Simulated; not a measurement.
# Ge: energy less free atoms and pressure against volume scale

Periodic Kohn-Sham DFT of a crystal at fixed atoms, scaled to volume_scale times the given cell; pressure positive in compression, energy less spherical unpolarised free atoms, largest_vzz the field gradient of largest size among the nuclei. The results are calculated, by an electronic-structure code.

The cell before it is scaled or strained (space group P6_3/mmc, No. 194):
```
Ge
1.0
      2.9760     0.0000     0.0000
     -1.4880     2.5773     0.0000
      0.0000     0.0000     5.0535
Ge
2
Direct
  0.33333 0.66667 0.25000
  0.66667 0.33333 0.75000
```

Settings of every row: method all-electron LAPW; functional PBE; relativity scalar; k mesh 15x15x8; filling fermi-dirac; smearing width 0.05 eV; basis error target 0.5 meV/atom; nucleus gaussian.

Atom start moment: 0 on all atoms.

Limits: the cell comes from a prototype or a list of computed structures and needn't be the stable phase.

| row | volume scale | V (Å³/atom) | energy less free atoms (eV/atom) | pressure (GPa) |
| --- | --- | --- | --- | --- |
| 1 | 0.9405 | 18.227 | -4.1689 | 4.578 |
| 2 | 0.97 | 18.799 | -4.1808 | 2.138 |
| 3 | 1 | 19.38 | ? | ? |
| 4 | 1.03 | 19.962 | -4.1813 | -1.79 |
| 5 | 1.06 | 20.543 | -4.1719 | -3.339 |

Question: what energy less free atoms and pressure should row 3 give?

Worked fit of energy less free atoms. Take u = (V_r/V)^(2/3) − 1 with V_r = 19.38 Å³ an atom, which is twice the finite (Eulerian) strain; such expansions in the strain, on which the Birch-Murnaghan equation of state is built, carry the rest volume and the bulk modulus. The shown rows have u = 0.04174, 0.0205, -0.01953, -0.03811. Least squares give energy less free atoms = −4.18462 + 0.005 × u + 8.897 × u² eV/atom; a straight line predicts inner rows, each left out in turn, worse (root mean square 0.0082 against 5.7e-05 eV/atom). All shown rows lie on it to the printed digit. Its lowest point lies at u = -0.0003, or V = 19.39 Å³ an atom, and the curvature there gives the bulk modulus at fixed shape and fractions, B = (4/9)(1 + u)² E″(u)/V = 65.3 GPa. Letting shape and atoms relax would as a rule lower it, by much in layered, chain or molecular crystals. The withheld row has u = 0, so the fit gives −4.18462 + 0.005 × (0) + 8.897 × (0)² = -4.1846 eV/atom.

The calculation gave -4.1846 eV/atom. The fit meets it to the printed digit.

Worked fit of pressure. Take u = (V_r/V)^(2/3) − 1 with V_r = 19.38 Å³ an atom, which is twice the finite (Eulerian) strain; such expansions in the strain, on which the Birch-Murnaghan equation of state is built, carry the rest volume and the bulk modulus. The shown rows have u = 0.04174, 0.0205, -0.01953, -0.03811. Least squares give pressure = 0.0205 + 98.127 × u + 263.65 × u² GPa; a straight line predicts inner rows, each left out in turn, worse (root mean square 0.24 against 0.013 GPa). The rows lie off it by 0.002, -0.005, 0.005, -0.003 (root mean square 0.004 GPa). The pressure vanishes at u = -0.0002, or V = 19.39 Å³ an atom, and there the bulk modulus at fixed shape and fractions is B = −V dP/dV = (2/3)(1 + u) dP/du = 65.3 GPa. Letting shape and atoms relax would as a rule lower it, by much in layered, chain or molecular crystals. The withheld row has u = 0, so the fit gives 0.0205 + 98.127 × (0) + 263.65 × (0)² = 0.021 GPa.

The calculation gave 0.022 GPa. The fit lies 0.001 GPa (4.5 % of the value, 0.013 % of the column's range) below it, one unit of the last digit.

Time and hardware: 5 timed runs behind this (inputs of 2 atoms) took 41 to 54 s of wall time each (median 41 s), on one thread of Arm Neoverse N1. Launch command: `dft run input.yaml --threads 1 --pin off --max-ram 2048MiB --backend cpu --events-out ev --progress --plain --runs-dir out`. The hosts were shared with other jobs. The program was a development build.
